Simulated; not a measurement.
## Two runs on LuBi

The structure comes from a relaxation in the same program, started in the wurtzite type, and has space group P6_3/mmc. Whether it is a known phase or the ground state wasn't checked. The relaxation left the symmetry of that type.

First run: DFT, PBE, all-electron LAPW, scalar-relativistic.

Command: `dft run input.yaml --threads 1 --pin off --max-ram 4096MiB --backend cpu --events-out ev --progress --plain --runs-dir out` The run took 2.7 min on 1 thread of Arm Neoverse V2 (shared host), peak memory 0.76 GiB.

```yaml
crystal:
  lattice:
    - [5.2973923499, 0.0, 0.0]
    - [-2.648696175, 4.5876763488, 0.0]
    - [0.0, 0.0, 6.1739646792]
  atoms:
    - { symbol: Lu, position: [0.3333333333, 0.6666666667, -0.0619989159] }
    - { symbol: Lu, position: [0.6666666667, 0.3333333333, 0.4380010841] }
    - { symbol: Bi, position: [0.3333333333, 0.6666666667, 0.4379989159] }
    - { symbol: Bi, position: [0.6666666667, 0.3333333333, 0.9379989159] }
kpoints:
  mp_grid: { grid: [9, 9, 5] }
  band_path:
    path:
      - [0.0, 0.0, 0.0]
      - [0.5, 0.0, 0.0]
      - [0.3333333333, 0.3333333333, 0.0]
      - [0.0, 0.0, 0.0]
      - [0.0, 0.0, 0.5]
      - [0.5, 0.0, 0.5]
      - [0.3333333333, 0.3333333333, 0.5]
      - [0.0, 0.0, 0.5]
      - [0.5, 0.0, 0.5]
    npoints: 14
scf:
  occupations: { method: fermi_dirac, width: 0.05 }
hamiltonian:
  xc: pbe
  pseudopotentials: { kind: all_electron, lapw: { basis_error: 0.001 } }
output:
  forces: true
  stress: true
  eigenvalues: true
  populations: true
  dos: { projected: true, de: 0.2, e_range: [-14, 8] }
```

Result: converged; pressure 0.02 GPa; no gap on the k mesh; 8 SCF iterations.

No spin–orbit coupling, which matters for the heavy atoms here.

The input is then changed:

```diff
@@ -10,5 +10,5 @@
     - { symbol: Bi, position: [0.6666666667, 0.3333333333, 0.9379989159] }
 kpoints:
-  mp_grid: { grid: [9, 9, 5] }
+  mp_grid: { grid: [6, 6, 3] }
   band_path:
     path:
@@ -24,5 +24,5 @@
     npoints: 14
 scf:
-  occupations: { method: fermi_dirac, width: 0.05 }
+  occupations: { method: methfessel_paxton, width: 0.025 }
 hamiltonian:
   xc: pbe
@@ -33,4 +33,3 @@
   eigenvalues: true
   populations: true
-  dos: { projected: true, de: 0.2, e_range: [-14, 8] }
```

Problem. Predict the outcome of the changed run.

Solution. It converged; energy at zero smearing +5.2 meV/atom from the first run; pressure 0.06 GPa; no gap on the k mesh; 9 SCF iterations.

The results part of its log:

```
SCF 1 converged in 9 iterations: F = -1963900.061605 eV  dr2 = 3.05e-9
NSCF: frozen V_eff on 113 k-points
SCF converged after 9 iterations
Stability not checked: this state was not tested for a lower state beside it, because cold or Methfessel-Paxton smearing, or corrected tetrahedra, fill the levels in a way that the test cannot read (fill_not_monotonic; see scf.lower_state_search)
Free energy (F): -1963900.061605 eV
Harris-Foulkes:  -1963900.061605 eV  (|F-HF|=7.22e-9)
Internal energy: -1963900.061475 eV  (E = F + TS)
E sigma→0 (E₀):  -1963900.061573 eV
Entropy (-TS):   -0.000131 eV (-0.033 meV/atom)
Fermi energy:    11.762599 eV
--- Per-component energies (eV) ---
  E_band       = -9133.502921
  E_kinetic    = 2235084.681752
  E_xc         = -38030.950621
  E_electrostatic = -4160953.792606  (all electrons and nuclei)
  E_smearing   = -0.000131  (= −TS)
  E_closure    = -0.000000  (closes the sum)
  E_atoms      = -1963881.325090  (free atoms, spherical and without spin; not in F)
  Σ components = -1963900.061605   (vs F -1963900.061605, Δ=0.00e0)
  Basis errors (estimates in eV, not in F): energy 3.9e-4 per atom: plane waves 3.5e-4 (2.0e-4 summed), levels above the bands 0.0e0, relativity 8.0e-8, radial functions 4.2e-5, core shells 4.5e-7; eigenvalues (radial functions only) 1.4e-6; not estimated: angular momenta, meshes, grids; target (lapw.basis_error) 1.0e-3; muffin-tin radii Lu 1.553 Å, Bi 1.506 Å
--- Forces (eV/Å), atoms counted from 1 ---
  atom   1  Lu    -0.00000000    -0.00000000     0.00000000
  atom   2  Lu     0.00000000     0.00000000     0.00000000
  atom   3  Bi     0.00000000    -0.00000000     0.00000000
  atom   4  Bi    -0.00000000     0.00000000     0.00000000
  max |Σ_I F_I| component: 4.63e-18 eV/Å
--- Stress (GPa, compression-positive) ---
        0.014281       0.000000       0.000000
        0.000000       0.014281       0.000000
        0.000000       0.000000       0.151710
  P = ⅓ Tr σ = 0.0601 GPa (0.601 kbar)
--- Band table (eV; the first three rows and the last of 14) ---
  k-point 0: bands = ["-176.1583", "-176.1583", "-176.1583", "-176.1583", "-176.1434", "-176.1434", "-176.1434", "-176.1434", "-176.1222", "-176.1222", "-140.6697", "-140.6697", "-135.7862", "-135.7862", "-135.7854", "-135.7854", "-135.7854", "-135.7854", "-135.7849", "-135.7849", "-135.7849", "-135.7849", "-135.7829", "-135.7829", "-135.7829", "-135.7829", "-78.9189", "-78.9189", "-78.9171", "-78.9171", "-78.9170", "-78.9170", "-45.4394", "-45.4386", "-16.1411", "-16.1411", "-16.1278", "-16.1278", "-16.0819", "-16.0493", "-10.3645", "-10.3637", "-10.3072", "-10.3072", "-10.3060", "-10.3060", "-10.3051", "-10.3051", "-10.2882", "-10.2882", "0.5115", "1.4891", "5.8162", "5.8187", "5.8224", "5.8306", "5.8311", "5.8311", "5.8323", "5.8323", "5.8347", "5.8440", "5.8440", "5.8475", "5.8475", "5.8543", "8.8696", "9.5667", "9.5667", "10.1671", "10.1671", "12.4492", "12.6558", "12.6558", "12.6702", "12.9122", "13.8692", "14.3135", "14.3135", "15.5593", "15.5593", "15.8229", "16.1520", "16.1520", "18.2827", "18.2827", "18.3761"]
  k-point 1: bands = ["-176.1583", "-176.1583", "-176.1583", "-176.1583", "-176.1434", "-176.1434", "-176.1434", "-176.1434", "-176.1222", "-176.1222", "-140.6697", "-140.6697", "-135.7862", "-135.7862", "-135.7854", "-135.7854", "-135.7854", "-135.7854", "-135.7849", "-135.7849", "-135.7849", "-135.7849", "-135.7829", "-135.7829", "-135.7829", "-135.7829", "-78.9189", "-78.9189", "-78.9171", "-78.9171", "-78.9171", "-78.9171", "-45.4392", "-45.4388", "-16.1380", "-16.1380", "-16.1314", "-16.1314", "-16.0821", "-16.0658", "-10.3473", "-10.3468", "-10.3069", "-10.3069", "-10.3063", "-10.3063", "-10.3001", "-10.3001", "-10.2915", "-10.2915", "0.8205", "1.3337", "5.8168", "5.8181", "5.8238", "5.8273", "5.8305", "5.8305", "5.8311", "5.8311", "5.8454", "5.8486", "5.8486", "5.8503", "5.8503", "5.8634", "8.5219", "9.5794", "9.5794", "9.7122", "9.8392", "9.8392", "13.1280", "13.4184", "13.4184", "13.7304", "14.4461", "14.4461", "15.3342", "15.3342", "15.9155", "15.9155", "16.0345", "17.2686", "18.2501", "18.2501", "18.7303"]
  k-point 2: bands = ["-176.1583", "-176.1583", "-176.1583", "-176.1583", "-176.1434", "-176.1434", "-176.1434", "-176.1434", "-176.1222", "-176.1222", "-140.6697", "-140.6697", "-135.7862", "-135.7862", "-135.7854", "-135.7854", "-135.7854", "-135.7854", "-135.7849", "-135.7849", "-135.7849", "-135.7849", "-135.7829", "-135.7829", "-135.7829", "-135.7829", "-78.9189", "-78.9189", "-78.9171", "-78.9171", "-78.9170", "-78.9170", "-45.4394", "-45.4386", "-16.1411", "-16.1411", "-16.1289", "-16.1269", "-16.0800", "-16.0513", "-10.3634", "-10.3623", "-10.3103", "-10.3085", "-10.3081", "-10.3079", "-10.3062", "-10.3058", "-10.2889", "-10.2877", "0.6120", "1.4897", "5.8153", "5.8172", "5.8197", "5.8255", "5.8285", "5.8299", "5.8325", "5.8340", "5.8376", "5.8439", "5.8447", "5.8475", "5.8481", "5.8538", "8.9716", "9.1994", "9.5478", "9.7926", "10.4146", "11.5696", "12.5246", "13.3684", "13.4181", "13.4188", "13.9345", "14.4615", "14.5003", "14.8438", "15.0598", "15.3048", "15.8228", "15.8443", "18.3353", "18.5680", "18.7132"]
  k-point 13: bands = ["-176.1583", "-176.1583", "-176.1583", "-176.1583", "-176.1434", "-176.1434", "-176.1434", "-176.1434", "-176.1222", "-176.1222", "-140.6697", "-140.6697", "-135.7862", "-135.7862", "-135.7854", "-135.7854", "-135.7854", "-135.7854", "-135.7849", "-135.7849", "-135.7849", "-135.7849", "-135.7829", "-135.7829", "-135.7829", "-135.7829", "-78.9189", "-78.9189", "-78.9171", "-78.9171", "-78.9171", "-78.9171", "-45.4389", "-45.4389", "-16.1384", "-16.1384", "-16.1375", "-16.1283", "-16.0723", "-16.0723", "-10.3399", "-10.3399", "-10.3204", "-10.3204", "-10.3180", "-10.3144", "-10.3036", "-10.2958", "-10.2958", "-10.2909", "1.3657", "1.3657", "5.8008", "5.8008", "5.8165", "5.8165", "5.8288", "5.8289", "5.8289", "5.8346", "5.8445", "5.8480", "5.8523", "5.8523", "5.8606", "5.8606", "7.9020", "7.9020", "9.1656", "10.0076", "10.4140", "10.4140", "12.6725", "13.2151", "13.6053", "14.0615", "14.0615", "14.3481", "14.3481", "14.8780", "16.3205", "16.3205", "17.5341", "17.5341", "17.8999", "17.8999", "18.6692"]
--- Löwdin populations: 4 sites ---
  site symbol       q [e]
     0     Lu     70.4154
     1     Lu     70.4154
     2     Bi     83.5254
     3     Bi     83.5254
  spilling = 0.000385 (of n_electrons = 308.000000)
```
